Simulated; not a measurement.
An input:

```yaml
crystal:
  lattice:
    - [-2.6900747211, 2.6887960904, 1.4607372539]
    - [2.6887960904, -2.6900747211, 1.4607372539]
    - [2.6992599171, 2.6992599171, -1.4630790685]
  atoms:
    - { symbol: Li, position: [0.9995028624, 0.0004971376, 1.0] }
    - { symbol: Li, position: [0.7504971376, 0.2495028624, 0.5] }
hamiltonian:
  xc: rpbe
  pseudopotentials:
    kind: paw
    paw:
      Li: "pseudopotentials/Li.paw"
basis:
  ecutwfc: 420
  fft_grid_basis: typed
kpoints:
  mp_grid: { grid: [20, 20, 14], shift: [0, 0, 0] }
magnetization:
  spin_polarized: false
scf:
  occupations: { method: fermi_dirac, width: 0.1 }
```

and its output:

```
Engine: dft, aarch64-unknown-linux-gnu
Pseudopotentials: kind: paw
Pseudopotential: Li, paw, valence charge 3, recommended cutoff 420 eV (normal) 
Functional definition: RPBE
  parameter kappa = 0.804
  parameter beta = 0.06672455060314922
  exchange = rpbe_x(kappa = kappa, mu = beta*pi^2/3)
  correlation = pbe_c(beta = beta)
Crystal: 2 atoms, lattice volume = 42.407 Å³
Basis set: ecut = 420 eV, 821 PW (Γ)
Bands: 7, of which v1, the nominal top of the filled ones, is band 3 counted from 1 (2 counted from 0)
Symmetry: 4 space group operations
Space group: C2/c (ITA 15), of the structure as read, at distance tolerance 3.5e-5 Å
k-points: 1482 of 5600
Non-local potential: Li, projectors of the file, l = 0: 3, l = 1: 2, l = 2: 1
PAW form: soft (Blöchl's): semilocal exchange-correlation on the pseudo side does not see the compensation charge
PAW one-centre angular grid: Li, 110 points (default); XC on 64 Gauss nodes
Initial density: superposition of atomic densities (neutral atoms: chi_scale 0, normalization atom), corrected by the library's trained network
Initial wavefunctions: pseudopotential atomic-orbital guess
Functional: x = rpbe, c = pbe(β = 0.06672455060314922)
SCF iter   1: F=—  HF=-410.749047 eV  |F-HF|=—  |Δ(HF+E_count)|=         —  Δρ=1.24e-3  dr2=3.84e-4  ethr=1.77e-3  ⟨swp⟩=4.0  Hψ=71475  notcnv=0
SCF iter   2: F=—  HF=-410.748533 eV  |F-HF|=—  |Δ(HF+E_count)|=   5.15e-4  Δρ=6.67e-4  dr2=1.57e-4  ethr=6.40e-6  ⟨swp⟩=2.2  Hψ=25440  notcnv=0
SCF iter   3: F=—  HF=-410.748480 eV  |F-HF|=—  |Δ(HF+E_count)|=   5.26e-5  Δρ=1.04e-4  dr2=6.59e-6  ethr=2.61e-6  ⟨swp⟩=2.0  Hψ=13338  notcnv=0
SCF iter   4: F=—  HF=-410.748482 eV  |F-HF|=—  |Δ(HF+E_count)|=   2.09e-6  Δρ=3.94e-6  dr2=4.96e-9  ethr=1.10e-7  ⟨swp⟩=1.1  Hψ=10547  notcnv=0
iter 5 did not close the SCF: its close was put off for the readings that it lacked (scf_convergence_deferred on its scf_iter line)
SCF iter   5: F=-410.748482 eV  HF=-410.748482 eV  |F-HF|=5.58e-11  |Δ(HF+E_count)|=   2.12e-9  Δρ=4.24e-7  dr2=8.94e-11  ethr=8.26e-11  ⟨swp⟩=2.0  Hψ=15213  notcnv=0
SCF iter   6: F=-410.748482 eV  HF=-410.748482 eV  |F-HF|=6.25e-13  |Δ(HF+E_count)|=  6.53e-11  Δρ=4.34e-8  dr2=1.93e-12  ethr=1.49e-12  ⟨swp⟩=1.0  Hψ=26977  notcnv=0
SCF 1 converged in 6 iterations: F = -410.748482 eV  dr2 = 1.93e-12
SCF converged after 6 iterations
Free energy (F): -410.748482 eV
Harris-Foulkes:  -410.748482 eV  (|F-HF|=6.25e-13)
Internal energy: -410.717093 eV  (E = F + TS)
E sigma→0 (E₀):  -410.732788 eV
Entropy (-TS):   -0.031389 eV (-15.694 meV/atom)
Fermi energy:    0.906173 eV
--- Per-component energies (eV) ---
  E_band       = -184.711060
  E_kinetic    = 42.139539
  E_local      = -269.118424  (includes V_loc(G=0)·N_el)
  E_nonlocal   = -66.595216
  E_hartree    = 80.098556
  E_xc         = -20.215307
  E_vxc        = -25.816612  (∫ρ·V_xc dr)
  E_paw        = -43.194941  (= ΣΔE_a)
  E_vpaw       = -25.517495  (= ΣTr[D̂ρ^β])
  E_aug_tail   = 0.000037  (compensation charges beyond the density's cutoff)
  E_ewald      = -133.831338
  E_smearing   = -0.031389  (= −TS)
  E_closure    = 0.000000  (closes the sum)
  Σ components = -410.748482   (vs F -410.748482, Δ=0.00e0)
```

Launched by

```sh
dft run input.yaml --threads 2 --pin off --max-ram 5120MiB --backend cpu --events-out ev --progress --plain --runs-dir out
```

On 2 threads of Arm Neoverse V2 (shared host) this took about 9.8 s of wall time and 19 s of CPU time.
